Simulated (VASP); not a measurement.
# Settings for MgO: density of states

MgO, Fm-3m (no. 225), 2 atoms in the cell. LDA; PAW potentials Mg, O (LDA set). VASP 6.6.1.

Wanted: density of states by 0.5 eV bins within 8 %.

What the run is for: density of states.

Caution: the series after EDIFF ran at its loose choice, so their scatter is partly unfinished convergence.

POSCAR:
```
MgO
1.0
    0.0000000000      2.0970013927      2.0970013927
    2.0970013927      0.0000000000      2.0970013927
    2.0970013927      2.0970013927      0.0000000000
Mg O
1 1
Direct
    0.0000000000      0.0000000000      0.0000000000
    0.5000000000      0.5000000000      0.5000000000
```

The series start from Plane-wave cutoff (eV): 460; k-point mesh: 15 × 15 × 15; Energy points (NEDOS): 2001; Occupations for the DOS: ISMEAR=-5; Electronic threshold (eV): 1e-6; Precision mode (PREC): Accurate. Each series keeps the choices made before it, and each single choice may use up half of a tolerance. Times cover all steps of a run.

## Plane-wave cutoff (eV)

| Plane-wave cutoff (eV) | Density of states by 0.5 eV bins, largest deviation against the largest value | Time (s) |
|---|---|---|
| 320 | 4.9 % | 12 |
| 400 | 0.68 % | 14 |
| 460 | 0.49 % | 16 |
| 520 | 0.49 % | 16 |
| 640 (reference) | 0 % | 17 |

Chosen: 400, the loosest value from which every tighter one stays within half of the tolerance.

## k-point mesh

| k-point mesh | Density of states by 0.5 eV bins, largest deviation against the largest value | Time (s) |
|---|---|---|
| 6 × 6 × 6 | 14 % | 7.3 |
| 8 × 8 × 8 | 9.3 % | 8.0 |
| 10 × 10 × 10 | 4.3 % | 9.1 |
| 12 × 12 × 12 | 3.8 % | 11 |
| 15 × 15 × 15 | 2 % | 14 |
| 18 × 18 × 18 | 1.1 % | 19 |
| 22 × 22 × 22 | 0.47 % | 26 |
| 26 × 26 × 26 (reference) | 0 % | 40 |

Chosen: 12 × 12 × 12.

## Energy points (NEDOS)

| Energy points (NEDOS) | Density of states by 0.5 eV bins, largest deviation against the largest value | Time (s) |
|---|---|---|
| 301 | 0.61 % | 11 |
| 501 | 0.17 % | 11 |
| 1001 | 0.096 % | 11 |
| 2001 | 0.024 % | 11 |
| 4001 (reference) | 0 % | 12 |

Chosen: 301.

## Occupations for the DOS

| Occupations for the DOS | Density of states by 0.5 eV bins, largest deviation against the largest value | Time (s) |
|---|---|---|
| ISMEAR=-5 | 0 % | 11 |
| ISMEAR=-4 | 0 % | 12 |
| ISMEAR=0 SIGMA=0.05 | 6.6 % | 11 |
| ISMEAR=0 SIGMA=0.1 | 7 % | 12 |
| ISMEAR=-15 SIGMA=0.025 | 0 % | 12 |

Chosen: ISMEAR=-5; no other choice that stays within half of the tolerance saves 30 % of the time.

## Electronic threshold (eV)

| Electronic threshold (eV) | Density of states by 0.5 eV bins, largest deviation against the largest value | Time (s) |
|---|---|---|
| 0.001 | 0.58 % | 10 |
| 0.0001 | 0.008 % | 11 |
| 1e-5 | 0.008 % | 11 |
| 1e-6 (reference) | 0 % | 11 |

Chosen: 0.001.

## Precision mode (PREC)

| Precision mode (PREC) | Density of states by 0.5 eV bins, largest deviation against the largest value | Time (s) |
|---|---|---|
| Normal | 0.016 % | 6.2 |
| Accurate (reference) | 0 % | 10 |

Chosen: Normal.

## All choices together

| Input | Density of states by 0.5 eV bins, largest deviation against the largest value |
|---|---|
| the program's defaults in the DOS step but for cutoff and precision (naive) | 15 % |
| chosen settings | 3.4 % |
| reference settings throughout | 0 % |

The tolerance is met.

## The input

INCAR.step1:
```
ALGO = Normal ; EDIFF = 0.001
EFERMI = MIDGAP ; ENCUT = 400
GGA = CA ; GGA_COMPAT = F
ISMEAR = 0 ; LASPH = T
LCHARG = T ; LREAL = F
LWAVE = F ; NBANDS = 20
NELM = 120 ; PREC = Normal
SIGMA = 0.03
```

INCAR.step2, as INCAR.step1 but for:
```
- ISMEAR = 0
- LCHARG = T
- SIGMA = 0.03
+ EMAX = 13.3561
+ EMIN = -8.6439
+ ICHARG = 11
+ ISMEAR = -5
+ LCHARG = F
+ LORBIT = 11
+ NEDOS = 301
```

KPOINTS.step1:
```
k-points
0
Gamma
  9 9 9
```

KPOINTS.step2:
```
Automatic mesh
0
Gamma
  12 12 12
  0 0 0
```

Commands (each step's output is kept before the next begins):
```
cat potpaw_LDA.64/Mg/POTCAR potpaw_LDA.64/O/POTCAR > POTCAR
cp INCAR.step1 INCAR
cp KPOINTS.step1 KPOINTS
mpirun -np 1 vasp_std > vasp.out
cp INCAR.step2 INCAR
cp KPOINTS.step2 KPOINTS
mpirun -np 1 vasp_std > vasp.out
```

The chosen input took VASP 6.6.1 6.2 s on 1 core (Intel Xeon Platinum 8488C (Sapphire Rapids)), a shared host.

## An input that fails: tetrahedra on too few k points

VASP's message: IBZKPT: tetrahedron method fails for NKPT<4. NKPT = 1.

k mesh: 15 × 15 × 15 becomes 1 × 1 × 1.

Changes against the starting input:
```
(step 2)
- NELM = 120
+ NELM = 85
```
